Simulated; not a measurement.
Computed with DFT PBE, scalar-relativistic, plane waves, PAW. Settings: cutoff 420 eV, Γ-centred meshes spaced at most about 0.3 Å⁻¹, and about 0.25 Å⁻¹ or finer for metals (2π included), Gaussian smearing. No spin polarisation.

Each guess is relaxed in cell and atoms at zero pressure, on a coarse mesh first where it starts far from rest and then on a converged one. The steps can't lower the symmetry of the start, but it can rise. Energies are static (0 K, no zero-point motion).

Two unrelaxed guesses for B₃P:

Guess 1.

```cif
data_structure
_symmetry_space_group_name_H-M 'Pm-3m'
_symmetry_Int_Tables_number 221
_cell_length_a 4.5943
_cell_length_b 4.5943
_cell_length_c 4.5943
_cell_angle_alpha 90.000
_cell_angle_beta 90.000
_cell_angle_gamma 90.000
_cell_volume 96.98
loop_
_atom_site_label
_atom_site_type_symbol
_atom_site_symmetry_multiplicity
_atom_site_Wyckoff_symbol
_atom_site_fract_x
_atom_site_fract_y
_atom_site_fract_z
_atom_site_occupancy
B1 B 6 e 0.29478 0.00000 0.00000 1
P1 P 1 a 0.00000 0.00000 0.00000 1
P2 P 1 b 0.50000 0.50000 0.50000 1
```

Guess 2.

```cif
data_structure
_symmetry_space_group_name_H-M 'P-6m2'
_symmetry_Int_Tables_number 187
_cell_length_a 2.7408
_cell_length_b 2.7408
_cell_length_c 8.7147
_cell_angle_alpha 90.000
_cell_angle_beta 90.000
_cell_angle_gamma 120.000
_cell_volume 56.69
loop_
_atom_site_label
_atom_site_type_symbol
_atom_site_symmetry_multiplicity
_atom_site_Wyckoff_symbol
_atom_site_fract_x
_atom_site_fract_y
_atom_site_fract_z
_atom_site_occupancy
B1 B 1 b 0.00000 0.00000 0.50000 1
B2 B 2 i 0.66667 0.33333 0.26203 1
P1 P 1 a 0.00000 0.00000 0.00000 1
```

Question: Which guess leads to the lower structure, and by how much?

Answer: Guess 2 ends lower, by 1.47 eV/atom. Guess 1: Pm-3m at 12.1 Å³/atom → Pm-3m at 18.6 Å³/atom; Guess 2: P-6m2 at 14.2 Å³/atom → P-6m2 at 8.7 Å³/atom. Counting B atoms around P (those within 1.25 times the shortest such distance or 1.15 times the sum of covalent radii; the shortest distance is added where it is long for a bond; a slash parts the counts of unlike sites), the end of guess 1 has P 6/24 from 3.8 Å and the end of guess 2 has P 8 from 2.3 Å. The end of guess 1 holds B–B pairs (shortest 1.58 Å); the end of guess 2 holds B–B nets (shortest 1.59 Å). End of guess 1. Conventional cell: a = 5.298 Å. B has 1 B at 1.58 Å, 1 P at 1.86 Å, 4 B at 2.63 Å, 1 P at 3.44 Å, 1 B at 3.72 Å, 4 P at 3.83 Å and 8 B at 3.91 Å; P on its first site has 6 B at 1.86 Å; around P on its second site lie 24 B at 3.83 Å (long contacts). End of guess 2. Conventional cell: a = 2.870 Å, c = 4.885 Å. B on a site of symmetry 3m has 1 B at 1.59 Å, 3 B at 1.84 Å and 3 P at 2.34 Å; B on a site of symmetry -6m2 is surrounded by 6 B at 1.84 Å and 2 P at 2.44 Å; P is surrounded by 8 B at 2.34–2.44 Å and 6 P at 2.87 Å.

Ends held by symmetry can be saddle points. Neither end is the lowest form computed: that has space group C2 (No. 5) and lies 0.58 eV/atom below the better end. Even the lowest of the cells shown lies +0.71 eV/atom against the elements. Some candidate types were left out of the draw beforehand, so a known form may be missing.
